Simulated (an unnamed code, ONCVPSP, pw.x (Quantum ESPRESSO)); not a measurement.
## What a changed setting does to a pw.x run (diamond Si)

Potential: optimised norm-conserving Vanderbilt (ONCV), ONCVPSP 4.0.1.1 (patched build), PBE; core [Ne], reference 3s2 3p2; waves: 3s: rc 1.80 bohr, ncon 4, nbas 7, qcut 4.7 1/bohr, 3 projectors, debl 2.6 Ha; 3p: rc 1.80 bohr, ncon 4, nbas 8, qcut 4.3 1/bohr, 2 projectors, debl 3.6 Ha; d scattering state at 0.27 Ha: rc 1.70 bohr, ncon 4, nbas 7, qcut 5.7 1/bohr, 2 projectors, debl 3.6 Ha; local part: polynomial inside 1.40 bohr (lpopt 5, dvloc0 3 Ha); core correction: Teter function, fcfact 4.5, rcfact 1.5.

The reference run (k-mesh 8³, cutoffs 50/200 Ry, Fermi–Dirac 0.01 Ry, mixing_beta 0.4, conv_thr 1e-9, no spin) gives -0.54 GPa at 20.463 Å³/atom, where all-electron LAPW gives -0.05 GPa. This run, with its own iteration cap, changes conv_thr to 1e-18, a wrong or extreme entry chosen on purpose.

```
&control
  calculation='scf', prefix='x', pseudo_dir='./', outdir='./tmp', tstress=.true., disk_io='none'
/
&system
  ibrav=0, nat=2, ntyp=1, ecutwfc=50, ecutrho=200, nbnd=11,
  occupations='smearing', smearing='fd', degauss=0.01
/
&electrons
  conv_thr=1e-18, mixing_beta=0.4, electron_maxstep=70
/
ATOMIC_SPECIES
Si 1.0 Si.UPF
CELL_PARAMETERS angstrom
  0.00000000 2.73520428 2.73520428
  2.73520428 0.00000000 2.73520428
  2.73520428 2.73520428 0.00000000
ATOMIC_POSITIONS crystal
Si 0.0000 0.0000 0.0000
Si 0.2500 0.2500 0.2500
K_POINTS automatic
8 8 8 0 0 0
```

```bash
pw.x < Si.scf.in > Si.scf.out
```

Task: How does the run end?

Result: It converges in 19 iterations; the free energy moves by +0.0 meV/atom and the pressure by +0.00 GPa. The result is that of the reference run.

```
Message from routine setup:
     using ibrav=0 with symmetry is DISCOURAGED, use correct ibrav instead
     lattice parameter (alat)  =       7.3098  a.u.
     unit-cell volume          =     276.1823 (a.u.)^3
     number of electrons       =         8.00
     number of Kohn-Sham states=           11
     kinetic-energy cutoff     =      50.0000  Ry
     charge density cutoff     =     200.0000  Ry
     scf convergence threshold =      1.0E-18
     Exchange-correlation= PBE
     number of k points=    29  Fermi-Dirac smearing, width (Ry)=  0.0100
     iteration #  1     ecut=    50.00 Ry     beta= 0.40
     total energy              =     -17.75884564 Ry
     estimated scf accuracy    <       0.05507820 Ry
     iteration #  2     ecut=    50.00 Ry     beta= 0.40
     total energy              =     -17.75619570 Ry
     estimated scf accuracy    <       0.01544116 Ry
     iteration #  3     ecut=    50.00 Ry     beta= 0.40
     total energy              =     -17.75689348 Ry
     estimated scf accuracy    <       0.00019882 Ry
     iteration #  4     ecut=    50.00 Ry     beta= 0.40
     total energy              =     -17.75691021 Ry
     estimated scf accuracy    <       0.00000205 Ry
     iteration #  5     ecut=    50.00 Ry     beta= 0.40
     total energy              =     -17.75691097 Ry
     estimated scf accuracy    <       0.00000014 Ry
     iteration #  6     ecut=    50.00 Ry     beta= 0.40
     total energy              =     -17.75691101 Ry
     estimated scf accuracy    <          7.1E-09 Ry
     [... 7 iterations left out ...]
     iteration # 14     ecut=    50.00 Ry     beta= 0.40
     total energy              =     -17.75691101 Ry
     estimated scf accuracy    <          2.5E-17 Ry
     iteration # 15     ecut=    50.00 Ry     beta= 0.40
     total energy              =     -17.75691101 Ry
     estimated scf accuracy    <          3.0E-17 Ry
     iteration # 16     ecut=    50.00 Ry     beta= 0.40
     total energy              =     -17.75691101 Ry
     estimated scf accuracy    <          6.7E-17 Ry
     iteration # 17     ecut=    50.00 Ry     beta= 0.40
     total energy              =     -17.75691101 Ry
     estimated scf accuracy    <          1.2E-17 Ry
     iteration # 18     ecut=    50.00 Ry     beta= 0.40
     total energy              =     -17.75691101 Ry
     estimated scf accuracy    <          5.7E-17 Ry
     iteration # 19     ecut=    50.00 Ry     beta= 0.40
     the Fermi energy is     6.2739 ev
!    total energy              =     -17.75691101 Ry
     estimated scf accuracy    <          1.7E-19 Ry
     smearing contrib. (-TS)   =      -0.00027231 Ry
     The total energy is F=E-TS. E is the sum of the following terms:
     one-electron contribution =       4.95615556 Ry
     hartree contribution      =       1.11362874 Ry
     xc contribution           =      -7.15156889 Ry
     ewald contribution        =     -16.67485410 Ry
     convergence has been achieved in  19 iterations
          total   stress  (Ry/bohr**3)                   (kbar)     P=       -5.42
     Message from routine punch:
     Nothing written, as per user request (disk_io='none')
```

The run took about 32 s on one core of a shared host (Neoverse-N1, 64 threads, 124 GiB, load 47).

Quantum ESPRESSO was version 7.5.
